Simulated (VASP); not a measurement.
## VASP 6.6.1, PBE single-point calculation, GaP (strained wurtzite)

INCAR

```
LASPH = .TRUE.
LWAVE = .FALSE.
EDIFF = 1E-7
ENCUT = 520
GGA = PE
ISMEAR = -1
NSW = 0
SIGMA = 0.02
NBANDS = 26
IBRION = -1
NELM = 120
ISIF = 2
LREAL = .FALSE.
PREC = Accurate
LCHARG = .FALSE.
```

KPOINTS

```
KPOINTS created by Atomic Simulation Environment
0
Gamma
12 12 4
0 0 0
```

KPOINTS_OPT

```
special points
7
Reciprocal
0.0000000000 0.0000000000 0.0000000000 1
0.5000000000 0.0000000000 0.0000000000 1
0.3333333333 0.3333333333 0.0000000000 1
0.0000000000 0.0000000000 0.5000000000 1
0.5000000000 0.0000000000 0.5000000000 1
0.3333333333 0.3333333333 0.5000000000 1
0.0000000000 -0.5000000000 0.3776040000 1
```

POSCAR

```
Ga P
 1.0000000000000000
     3.8421141783299215    0.0000000000288675    0.0000000000000000
    -1.9210570891899608    3.3273684826596535    0.0000000000000000
     0.0000000000000000    0.0000000000000000    6.4637268350000001
 Ga  P
   2   2
Cartesian
 -0.0000000000166667  2.2182456551160579  0.0107557952353785
  1.9210570891566272  1.1091228275724627  3.2426192127353786
 -0.0000000000166667  2.2182456551160579  2.4131417678896221
  1.9210570891566272  1.1091228275724627  5.6450051853896230
```

VASP ran with the recommended PBE PAW datasets (36 valence electrons in the cell).

Command

```
mpirun -np 1 vasp_std
```

OSZICAR

```
N       E                     dE             d eps       ncg     rms          rms(c)
DAV:   1     0.250448817740E+03    0.25045E+03   -0.17147E+04  2978   0.205E+03
DAV:   2     0.112244854131E+02   -0.23922E+03   -0.22951E+03  3260   0.446E+02
DAV:   3    -0.177495932586E+02   -0.28974E+02   -0.28517E+02  3652   0.124E+02
DAV:   4    -0.187139040291E+02   -0.96431E+00   -0.96134E+00  3508   0.232E+01
DAV:   5    -0.187418770311E+02   -0.27973E-01   -0.27946E-01  4048   0.366E+00    0.591E+00
DAV:   6    -0.182522827654E+02    0.48959E+00   -0.87003E-01  4208   0.127E+01    0.359E+00
DAV:   7    -0.182054291196E+02    0.46854E-01   -0.38665E-01  3428   0.311E+00    0.151E+00
DAV:   8    -0.182068613528E+02   -0.14322E-02   -0.70548E-02  3660   0.333E+00    0.174E-01
DAV:   9    -0.182058921685E+02    0.96918E-03   -0.11097E-02  3724   0.184E+00    0.668E-02
DAV:  10    -0.182061379842E+02   -0.24582E-03   -0.13556E-03  3688   0.322E-01    0.366E-02
DAV:  11    -0.182062802973E+02   -0.14231E-03   -0.25534E-04  3394   0.875E-02    0.297E-02
DAV:  12    -0.182062817643E+02   -0.14670E-05   -0.85515E-06  4202   0.357E-02    0.180E-02
DAV:  13    -0.182062813490E+02    0.41533E-06   -0.83517E-06  3806   0.304E-02    0.297E-03
DAV:  14    -0.182062816510E+02   -0.30207E-06   -0.10480E-06  3412   0.570E-03    0.293E-03
DAV:  15    -0.182062816099E+02    0.41171E-07   -0.10299E-07  2148   0.449E-03
   1 F= -.18206282E+02 E0= -.18206282E+02  d E =-.319019E-11
       N       E                     dE             ncg
DAV:   1     0.362746602583E+04   -0.59845E+04      366
DAV:   2     0.198305635950E+04   -0.16444E+04      372
DAV:   3     0.176103104190E+04   -0.22203E+03      454
DAV:   4     0.175341091776E+04   -0.76201E+01      408
DAV:   5     0.175319815133E+04   -0.21277E+00      496
DAV:   6     0.175318931676E+04   -0.88346E-02      488
DAV:   7     0.175318923838E+04   -0.78379E-04      508
DAV:   8     0.175318923651E+04   -0.18743E-05      482
DAV:   9     0.175318923649E+04   -0.16156E-07      340
```

From OUTCAR

```
k-points           NKPTS =     57   k-points in BZ     NKDIM =     57   number of bands    NBANDS=     26

   NELECT =      36.0000    total number of electrons

   dimension x,y,z NGX =    30 NGY =   30 NGZ =   48
   dimension x,y,z NGXF=    60 NGYF=   60 NGZF=   96

  energy-cutoff  :      520.00
  volume of cell :       82.63
      direct lattice vectors                 reciprocal lattice vectors
     3.842114178  0.000000000  0.000000000     0.260273369  0.150268899  0.000000000
    -1.921057089  3.327368483  0.000000000    -0.000000000  0.300537799  0.000000000
     0.000000000  0.000000000  6.463726835     0.000000000  0.000000000  0.154709508

 k-points in reciprocal lattice and weights: KPOINTS created by Atomic Simulation Env
   0.00000000  0.00000000  0.00000000       0.002
   0.08333333  0.00000000  0.00000000       0.010
   0.16666667  0.00000000  0.00000000       0.010
   0.25000000  0.00000000  0.00000000       0.010
   0.33333333  0.00000000  0.00000000       0.010
   0.41666667  0.00000000  0.00000000       0.010
   0.50000000  0.00000000  0.00000000       0.005
   0.08333333  0.08333333  0.00000000       0.010
   ...

 E-fermi :   4.9969

 k-point     1 :       0.0000    0.0000    0.0000
  band No.  band energies     occupation
      1     -10.1456      2.00000
      2     -10.0758      2.00000
      3     -10.0736      2.00000
      4     -10.0736      2.00000
      5     -10.0607      2.00000
      6     -10.0607      2.00000
      7      -9.9916      2.00000
      8      -9.9916      2.00000
      9      -9.9746      2.00000
     10      -9.9746      2.00000
     11      -7.9039      2.00000
     12      -6.0117      2.00000
     13      -2.1150      2.00000
     14       3.4399      2.00000
     15       3.4399      2.00000
     16       4.2695      2.00000
     17       4.5830      2.00000
     18       4.5830      2.00000
     19       6.0819      0.00000
     20       6.1315      0.00000
     21       8.2998      0.00000
     22       8.2998      0.00000
     23       8.4589      0.00000
     24      10.0691      0.00000
     25      10.0691      0.00000
     26      12.5595      0.00000

 k-point     2 :       0.0833    0.0000    0.0000
  band No.  band energies     occupation
      1     -10.1481      2.00000
      2     -10.0800      2.00000
      3     -10.0737      2.00000
      4     -10.0714      2.00000
      5     -10.0580      2.00000
      6     -10.0578      2.00000
      7      -9.9927      2.00000
      8      -9.9915      2.00000
      9      -9.9762      2.00000
     10      -9.9739      2.00000
     11      -7.8235      2.00000
     12      -5.9449      2.00000
     13      -2.0691      2.00000
     14       2.8095      2.00000
     15       3.2897      2.00000
     16       3.8608      2.00000
     17       4.2011      2.00000
     18       4.4848      2.00000
     19       6.5464      0.00000
     20       6.6333      0.00000
     21       8.1930      0.00000
     22       8.4756      0.00000
     23       8.7094      0.00000
     24      10.0343      0.00000
     25      10.3490      0.00000
     26      11.9367      0.00000

 k-point     3 :       0.1667    0.0000    0.0000
  band No.  band energies     occupation
      1     -10.1552      2.00000
      2     -10.0965      2.00000
      3     -10.0684      2.00000
      4     -10.0660      2.00000
      5     -10.0508      2.00000
      6     -10.0500      2.00000
      7      -9.9956      2.00000
      8      -9.9903      2.00000
      9      -9.9804      2.00000
     10      -9.9722      2.00000
     11      -7.5874      2.00000
     12      -5.7524      2.00000
     13      -1.9545      2.00000
     14       1.6988      2.00000
     15       2.6490      2.00000
     16       2.9403      2.00000
     17       3.9451      2.00000
     18       4.2264      2.00000
     19       6.8401      0.00000
     20       7.1563      0.00000
     21       8.5725      0.00000
     22       8.8769      0.00000
     23       8.9432      0.00000
     24      10.4579      0.00000
     25      11.0881      0.00000
     26      11.0960      0.00000

 k-point     4 :       0.2500    0.0000    0.0000
  band No.  band energies     occupation
      1     -10.1649      2.00000
      2     -10.1176      2.00000
      3     -10.0619      2.00000
      4     -10.0597      2.00000
      5     -10.0414      2.00000
      6     -10.0392      2.00000
      7      -9.9994      2.00000
      8      -9.9873      2.00000
      9      -9.9857      2.00000
     10      -9.9696      2.00000
     11      -7.2108      2.00000
     12      -5.4639      2.00000
     13      -1.8646      2.00000
     14       0.7268      2.00000
     15       1.4106      2.00000
     16       2.5530      2.00000
     17       3.5073      2.00000
     18       3.9078      2.00000
     19       6.6419      0.00000
     20       7.3739      0.00000
     21       8.7818      0.00000
     22       9.1702      0.00000
     23       9.1949      0.00000
     24      10.9319      0.00000
     25      11.7672      0.00000
     26      12.0920      0.00000

 k-point     5 :       0.3333    0.0000    0.0000
  band No.  band energies     occupation
      1     -10.1744      2.00000
      2     -10.1378      2.00000
      3     -10.0559      2.00000
      4     -10.0549      2.00000
      5     -10.0326      2.00000
      6     -10.0289      2.00000
      7     -10.0031      2.00000
      8      -9.9902      2.00000
      9      -9.9823      2.00000
     10      -9.9665      2.00000
     11      -6.7263      2.00000
     12      -5.1586      2.00000
     13      -1.9730      2.00000
     14       0.1422      2.00000
     15       0.3774      2.00000
     16       2.2288      2.00000
     17       2.9426      2.00000
     18       3.6254      2.00000
     19       6.4095      0.00000
     20       7.4126      0.00000
     21       8.5447      0.00000
     22       9.2712      0.00000
     23       9.3174      0.00000
     24      11.4847      0.00000
     25      12.0420      0.00000
     26      13.1398      0.00000

 k-point     6 :       0.4167    0.0000    0.0000
  band No.  band energies     occupation
      1     -10.1809      2.00000
      2     -10.1522      2.00000
      3     -10.0525      2.00000
      4     -10.0520      2.00000
      5     -10.0267      2.00000
      6     -10.0215      2.00000
      7     -10.0061      2.00000
      8      -9.9928      2.00000
      9      -9.9775      2.00000
     10      -9.9638      2.00000
     11      -6.2151      2.00000
     12      -4.9994      2.00000
     13      -2.1786      2.00000
     14      -0.6905      2.00000
     15       0.3314      2.00000
     16       2.0186      2.00000
     17       2.3957      2.00000
     18       3.4373      2.00000
     19       6.2545      0.00000
     20       7.3461      0.00000
     21       8.3225      0.00000
     22       9.2339      0.00000
     23       9.7250      0.00000
     24      11.0644      0.00000
     25      12.3759      0.00000
     26      13.9649      0.00000

 k-point     7 :       0.5000    0.0000    0.0000
  band No.  band energies     occupation
      1     -10.1831      2.00000
      2     -10.1575      2.00000
      3     -10.0517      2.00000
      4     -10.0507      2.00000
      5     -10.0247      2.00000
      6     -10.0187      2.00000
      7     -10.0075      2.00000
      8      -9.9935      2.00000
      9      -9.9755      2.00000
     10      -9.9627      2.00000
     11      -5.9357      2.00000
     12      -5.0247      2.00000
     13      -2.2038      2.00000
     14      -1.1060      2.00000
     15       0.4474      2.00000
     16       1.9462      2.00000
     17       2.1358      2.00000
     18       3.3718      2.00000
     19       6.1991      0.00000
     20       7.3087      0.00000
     21       8.2423      0.00000
     22       9.2089      0.00000
     23      10.1603      0.00000
     24      10.6034      0.00000
     25      12.4100      0.00000
     26      14.0386      0.00000

 k-point     8 :       0.0833    0.0833    0.0000
  band No.  band energies     occupation
      1     -10.1529      2.00000
      2     -10.0913      2.00000
      3     -10.0700      2.00000
      4     -10.0677      2.00000
      5     -10.0529      2.00000
      6     -10.0528      2.00000
      7      -9.9943      2.00000
      8      -9.9913      2.00000
      9      -9.9787      2.00000
     10      -9.9730      2.00000
     11      -7.6652      2.00000
     12      -5.8151      2.00000
     13      -1.9882      2.00000
     14       2.0458      2.00000
     15       2.8359      2.00000
     16       3.1441      2.00000
     17       4.0421      2.00000
     18       4.2402      2.00000
     19       6.9508      0.00000
     20       7.1715      0.00000
     21       8.0620      0.00000
     22       8.8720      0.00000
     23       9.0932      0.00000
     24       9.9764      0.00000
     25      10.9544      0.00000
     26      11.4495      0.00000

 ...

  Total        0.9045472      0.9045472     -0.6734782     -0.0000000     -0.0000000      0.0000000
  in kB       17.5383059     17.5383059    -13.0580987     -0.0000000     -0.0000000      0.0000000
  external PRESSURE =       7.3395043 kB  Pullay stress =       0.0000000 kB

 POSITION                                       TOTAL-FORCE (eV/Angst)
 -----------------------------------------------------------------------------------
     -0.00000      2.21825      0.01076         0.000000      0.000000      0.012853
      1.92106      1.10912      3.24262         0.000000     -0.000000      0.012853
     -0.00000      2.21825      2.41314        -0.000000     -0.000000     -0.012853
      1.92106      1.10912      5.64501        -0.000000      0.000000     -0.012853
 -----------------------------------------------------------------------------------
    total drift:                               -0.000000     -0.000001     -0.002321

  FREE ENERGIE OF THE ION-ELECTRON SYSTEM (eV)
  ---------------------------------------------------
  free  energy   TOTEN  =       -18.2062816099 eV

  energy  without entropy=      -18.2062816099  energy(sigma->0) =      -18.20628161
```

The gap between bands v and c is 1.37 eV, the least direct gap is 1.50 eV and the pressure is 0.7 GPa. The largest force is 0.01 eV/Å.

Band v is the last that the valence electrons fill when counted band by band, and c is the next.

The run took about 1.8 min on one core of a shared host (Intel Xeon Platinum 8488C) and held 0.29 GiB at most.
